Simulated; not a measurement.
# MnN, settings compared

The command:

```bash
dft run input.yaml --threads 1 --pin off --max-ram 2560MiB --backend cpu --events-out ev --progress --plain --runs-dir out
```

Input:

```yaml
crystal:
  lattice:
    - [0.0, 2.1457213, 2.1457213]
    - [2.1457213, 0.0, 2.1457213]
    - [2.1457213, 2.1457213, 0.0]
  atoms:
    - { symbol: Mn, position: [0.0, 0.0, 0.0], spin: 3.9 }
    - { symbol: "N", position: [0.5, 0.5, 0.5], spin: -0.4 }
kpoints:
  mp_grid: { grid: [7, 7, 7], shift: [0, 0, 0] }
magnetization:
  spin_polarized: true
scf:
  occupations: { method: fermi_dirac, width: 0.0366 }
hamiltonian:
  pseudopotentials: { kind: paw }
  xc: pbe
  hubbard:
    projectors: all-electron-ortho-atomic
    sites: [{ species: Mn, l: d, u_eff: 5.72 }]
basis:
  ecutwfc: 420
output:
  forces: true
  stress: true
  eigenvalues: true
  write_density: true
  write_potential: true
  elf: true
  volumetric_format: npy
```

Origin of the cell: a known structure type with other elements, at an estimated volume, so it need not be a known compound.

Output of this run (shortened):

```
Mn: projections on atomic orbitals take those of the free atom [Ne] 3s2 3p6 3d5 4s2, of charge +0.00 (hamiltonian.pseudopotentials.projection_atoms); the dataset's partial waves leave at most […]
N: projections on atomic orbitals take those of the free atom [He] 2s2 2p3, of charge +0.00 (hamiltonian.pseudopotentials.projection_atoms); the dataset's partial waves leave at most 9.3e-9 o […]
Pseudopotentials: kind: paw
Pseudopotential: Mn, paw, valence charge 15, recommended cutoff 420 eV (normal), Mn.paw
Pseudopotential: N, paw, valence charge 5, recommended cutoff 420 eV (normal), N.paw
Functional definition: PBE
  exchange = pbe_x(kappa = kappa, mu = beta*pi^2/3)
  correlation = pbe_c(beta = beta)
Crystal: 2 atoms, lattice volume = 19.758 Å³
Basis set: ecut = 420 eV, 387 PW (Γ), exchange–correlation on 48×48×48 points (8 copies of the dense FFT grid, shifted against one another)
Bands: 17, of which v1, the nominal top of the filled ones, is band 10 counted from 1 (9 counted from 0)
Symmetry: 48 space group operations
[… 8 lines left out …]
Initial density: superposition of atomic densities (chi_scale 0.1, normalization cell, long waves kept (reshape's long-wave potential 0.00 eV rms))
Starting moments: Σ|m| = 4.3 μB on 2 of 2 sites
Functional: x = pbe(κ = 0.804, μ = 0.219515), c = pbe(β = 0.066725)
SCF iter   1: F=—  HF=-4280.217287 eV  Δρ=8.55e-2  dr2=6.75e-1  dr2_m=5.84e-1  M=4.000 μB ∫|m|=4.639 μB
SCF iter   2: F=—  HF=-4280.245589 eV  Δρ=2.20e-2  dr2=2.45e-1  dr2_m=5.32e-3  M=4.000 μB ∫|m|=4.701 μB  defer=71
SCF iter   3: F=—  HF=-4280.451519 eV  Δρ=9.43e-3  dr2=4.11e-2  dr2_m=4.78e-4  M=4.000 μB ∫|m|=4.709 μB  defer=71
SCF iter   4: F=—  HF=-4280.575756 eV  Δρ=5.69e-3  dr2=7.78e-3  dr2_m=2.96e-4  M=4.000 μB ∫|m|=4.714 μB  defer=71
SCF iter   5: F=—  HF=-4280.636756 eV  Δρ=1.40e-3  dr2=4.77e-4  dr2_m=6.04e-5  M=4.000 μB ∫|m|=4.724 μB  defer=71
[… 2 lines left out …]
SCF iter   8: F=—  HF=-4280.690179 eV  Δρ=3.34e-4  dr2=2.21e-6  dr2_m=1.54e-5  M=4.000 μB ∫|m|=4.734 μB  defer=71
SCF iter   9: F=—  HF=-4280.690188 eV  Δρ=1.56e-4  dr2=8.96e-7  dr2_m=2.74e-6  M=4.000 μB ∫|m|=4.735 μB  defer=71
SCF iter  10: F=-4280.690190 eV  HF=-4280.690190 eV  Δρ=2.19e-5  dr2=4.76e-8  dr2_m=3.55e-8  M=4.000 μB ∫|m|=4.735 μB
SCF iter  11: F=-4280.690190 eV  HF=-4280.690190 eV  Δρ=1.30e-5  dr2=4.76e-8  dr2_m=1.08e-8  M=4.000 μB ∫|m|=4.736 μB
SCF iter  12: F=-4280.690190 eV  HF=-4280.690190 eV  Δρ=1.32e-5  dr2=6.79e-8  dr2_m=1.67e-9  M=4.000 μB ∫|m|=4.736 μB
SCF 1 converged in 12 iterations: F = -4280.690190 eV  dr2 = 6.79e-8
SCF converged after 12 iterations
an eigenvalue changed by more than its tolerance at an iteration that met the thresholds in force, so the SCF went on 2 times, its first undamped step at iteration 11: the last check found none over its tolerance
Magnetization: 4.0000 μB (12.0000 up, 8.0000 down)
Absolute magnetization: 4.7359 μB (∫|ρ↑−ρ↓|, with the PAW one-centre terms)
Spin contamination: 0.3213 ħ² per cell (⟨S²⟩ above its minimum at these occupations)
Per-site moments (μB) at R_I (Å): [(3.893843, 0.885110), (-0.351852, 0.885110)]
Free energy (F): -4280.690190 eV
Harris-Foulkes:  -4280.690190 eV  (|F-HF|=5.87e-8)
Internal energy: -4280.686930 eV  (E = F + TS)
E sigma→0 (E₀):  -4280.688560 eV
Entropy (-TS):   -0.003260 eV (-1.630 meV/atom)
Fermi energy:    14.623167 eV
--- Per-component energies (eV) ---
  E_band       = -227.257212
  E_kinetic    = 428.445364
  E_local      = -2014.047663  (includes V_loc(G=0)·N_el)
  E_nonlocal   = 295.213284
  E_hartree    = 807.762545
  E_xc         = -172.263679
  E_vxc        = -219.872831  (∫ρ·V_xc dr)
  E_hubbard    = 1.722416  (on-site DFT+U / exact-exchange correction)
  E_vhub       = -11.416894  (the Hubbard potential's part of the band-sum identity)
  E_paw        = -1430.255568  (= ΣΔE_a)
  E_vpaw       = -321.110770  (= ΣTr[D̂ρ^β])
  E_aug_tail   = 0.000082  (compensation charges beyond the density's cutoff)
  E_ewald      = -2197.263711
[… 2 lines left out …]
  Σ components = -4280.690190   (vs F -4280.690190, Δ=0.00e0)
--- Forces (eV/Å), atoms counted from 1 ---
  atom   1  Mn    -0.000000    -0.000000     0.000000
  atom   2  N      0.000000    -0.000000     0.000000
  max |Σ_I F_I| component: 0.0 eV/Å
--- Stress (GPa, compression-positive) ---
       15.945664      -0.000000       0.000000
       -0.000000      15.945664       0.000000
        0.000000      -0.000000      15.945664
  P = ⅓ Tr σ = 15.9457 GPa (159.457 kbar)
Occupation matrices written to <dir>
```

The same input was run again with these changes:

1. `scf.mixing.algorithm` default → anderson; `scf.mixing.beta` default → 0.3; `kpoints.mp_grid.shift` [0, 0, 0] → [0.5, 0.5, 0.5]; `basis.ecutwfc` 420 → "600 eV"
2. `kpoints.mp_grid.grid` [7, 7, 7] → [5, 5, 5]
3. `hamiltonian.xc` pbe → r2scan; `kpoints.mp_grid.shift` [0, 0, 0] → [0.5, 0.5, 0.5]
4. `hamiltonian.pseudopotentials` { kind: paw } → { kind: nc }

```json
{"run": "base", "end": "converged", "SCF iterations": "12", "P (GPa)": "15.95", "max force component (eV/Å)": "0.000", "moment (μB)": "4.00", "ΔE(σ→0) (meV/atom)": "0"}
{"run": "1", "end": "converged", "SCF iterations": "11", "P (GPa)": "14.78", "max force component (eV/Å)": "0.000", "moment (μB)": "4.00", "ΔE(σ→0) (meV/atom)": "-0.04"}
{"run": "2", "end": "converged", "SCF iterations": "13", "P (GPa)": "15.73", "max force component (eV/Å)": "0.000", "moment (μB)": "4.00", "ΔE(σ→0) (meV/atom)": "43.44"}
{"run": "3", "end": "converged", "SCF iterations": "13", "P (GPa)": "14.33", "max force component (eV/Å)": "0.000", "moment (μB)": "4.00", "ΔE(σ→0) (meV/atom)": "–"}
{"run": "4", "end": "converged", "SCF iterations": "11", "P (GPa)": "-6.72", "max force component (eV/Å)": "0.000", "moment (μB)": "4.00", "ΔE(σ→0) (meV/atom)": "–"}
```

Energies are compared only where functional, datasets, charge and starting cell are the same.

Not properties of the system: run 2 (too coarse or loose: `kpoints.mp_grid.grid` = [5, 5, 5]).

Caveats of the base run: one start, so the magnetic state may not be the lowest; the k mesh is coarse if the cell is a metal.

Run 1: the k mesh keeps only part of the crystal's symmetry.
Run 3: the cutoff lies below the datasets' advice; the k mesh keeps only part of the crystal's symmetry.
Run 4: the cutoff lies below the datasets' advice.

The base run ran for 2.7 s on 1 thread of Intel(R) Xeon(R) Platinum 8488C (Sapphire Rapids), on a shared host, peak memory 0.35 GiB, from the program's own first density.
